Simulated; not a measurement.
A plane-wave run on LaY3Cd2

The input, for the program (plane waves, PAW):

```yaml
crystal:
  lattice:
    - [-1.960506, 1.96188, 6.710946]
    - [3.981393, -0.014342, 0.021518]
    - [-0.028683, 7.888183, -0.019969]
  atoms:
    - { symbol: Cd, position: [0.010145, 0.036723, 0.038414] }
    - { symbol: Cd, position: [0.037146, 0.032331, 0.481681] }
    - { symbol: "Y", position: [0.711119, 0.313807, 0.312645] }
    - { symbol: "Y", position: [0.672136, 0.34865, 0.861486] }
    - { symbol: "Y", position: [0.304104, 0.659133, 0.208454] }
    - { symbol: La, position: [0.288139, 0.617953, 0.675136] }
kpoints:
  mp_grid: { grid: [3, 5, 3], shift: [0.0, 0.0, 0.0] }
magnetization:
  spin_polarized: false
scf:
  occupations: { method: fermi_dirac }
  lower_state_search: "off"
  max_iter: 200
hamiltonian:
  pseudopotentials: { kind: paw }
  xc: pbe
basis:
  ecutwfc: 420
  fft_grid_basis: typed
output:
  forces: true
  stress: true
  eigenvalues: true
  bader: true
  populations: true
  elf: true
  write_potential: true
  volumetric_format: npy
  dos:
    e_range: [-12, 8]
    de: 0.05
    projected: { site_lists: { Cd: [Cd], La: [La], "Y": ["Y"] } }
checkpoint:
  read: saved_state
```

The saved state is an earlier solution for the same cell, perhaps on another mesh. 

Output (shortened):

```
La: projections on atomic orbitals take those of the free atom [Kr 4d10] 4f0 5s2 5p6 5d1 6s2, of charge +0.00 (hamiltonian.pseudopotentials.projection_atoms); the dataset's partial waves leave at most 1.9e-5 of an orbital's norm unspanned inside its sphere
Pseudopotentials: kind: paw
Pseudopotential: Cd, paw, valence charge 20, recommended cutoff 420 eV (normal), Cd.paw
Pseudopotential: Y, paw, valence charge 11, recommended cutoff 420 eV (normal), Y.paw
Pseudopotential: La, paw, valence charge 11, recommended cutoff 420 eV (normal), La.paw
Functional definition: PBE
  exchange = pbe_x(kappa = kappa, mu = beta*pi^2/3)
  correlation = pbe_c(beta = beta)
Crystal: 6 atoms, lattice volume = 211.248 Å³
Basis set: ecut = 420 eV, 4135 PW (Γ), exchange–correlation on 100×54×108 points (8 copies of the dense FFT grid, shifted against one another)
Bands: 51, of which v1, the nominal top of the filled ones, is band 42 counted from 1 (41 counted from 0)
Symmetry: 1 space group operations
Space group: P1 (ITA 1), of the structure as read, at distance tolerance 6.0e-5 Å
k-points: 23 of 45 (time reversal used)
Initial density: read from a saved state, or passed on in memory by an earlier SCF of this step, an earlier step, the calling program or the single point that the run made first
Functional: x = pbe(κ = 0.804, μ = 0.2195), c = pbe(β = 0.0667)
SCF iter   1: F=—  Δρ=6.24e-4  dr2=3.61e-3
SCF iter   2: F=—  Δρ=3.21e-4  dr2=7.01e-4
SCF iter   3: F=—  Δρ=9.00e-5  dr2=5.67e-5
SCF iter   4: F=—  Δρ=2.32e-5  dr2=1.84e-6
SCF iter   5: F=—  Δρ=6.92e-6  dr2=1.58e-7
SCF iter   6: F=-34305.3505 eV  Δρ=3.48e-6  dr2=3.22e-8
Free energy (F): -34305.3505 eV
Harris-Foulkes:  -34305.3505 eV  (|F-HF|=2.41e-8)
Internal energy: -34305.0261 eV  (E = F + TS)
E sigma→0 (E₀):  -34305.1883 eV
Entropy (-TS):   -0.3244 eV (-54.065 meV/atom)
Fermi energy:    8.8991 eV
--- Per-component energies (eV) ---
  E_band       = -1466.9863
  E_kinetic    = 2102.5821
  E_local      = -10970.2250  (includes V_loc(G=0)·N_el)
  E_nonlocal   = 306.2082
  E_hartree    = 4785.4822
  E_xc         = -1006.9131
  E_vxc        = -1180.0134  (∫ρ·V_xc dr)
  E_paw        = -22054.0602  (= ΣΔE_a)
  E_vpaw       = -1296.5164  (= ΣTr[D̂ρ^β])
  E_aug_tail   = 0.0000  (compensation charges beyond the density's cutoff)
  E_ewald      = -7468.1003
  E_smearing   = -0.3244  (= −TS)
--- Forces (eV/Å), atoms counted from 1 ---
  atom   1  Cd    -0.3920    -0.3410     0.1433
  atom   2  Cd    -0.1981     0.0179    -0.7695
  atom   3  Y      0.4312     0.5261    -0.2928
  atom   4  Y     -0.0338    -0.1320     0.3177
  atom   5  Y     -0.0201    -0.6390     0.2980
  atom   6  La     0.2127     0.5679     0.3031
--- Stress (GPa, compression-positive) ---
       -4.6574       0.5242      -0.1271
        0.5242      -3.7022      -0.1823
       -0.1271      -0.1823      -3.9967
  P = ⅓ Tr σ = -4.1188 GPa (-41.188 kbar)
--- Löwdin populations: 6 sites ---
  site symbol       q [e]
     0     Cd     19.1545
     1     Cd     19.1384
     2      Y     11.0823
     3      Y     10.9168
     4      Y     11.1896
     5     La     11.4882
  spilling = 0.0123 (of n_electrons = 84.0000)
```

Origin: a cell with a point defect, so it need not be a known compound. Caveats: many states at the Fermi level without spin polarisation, so a magnetic state may lie lower; the k mesh is coarse if the cell is a metal; f levels without a U or exact exchange are poorly placed.

Run time: the run behind this (6 atoms in its input) took 25 s on 2 threads (processor not recorded). The program was a development build.
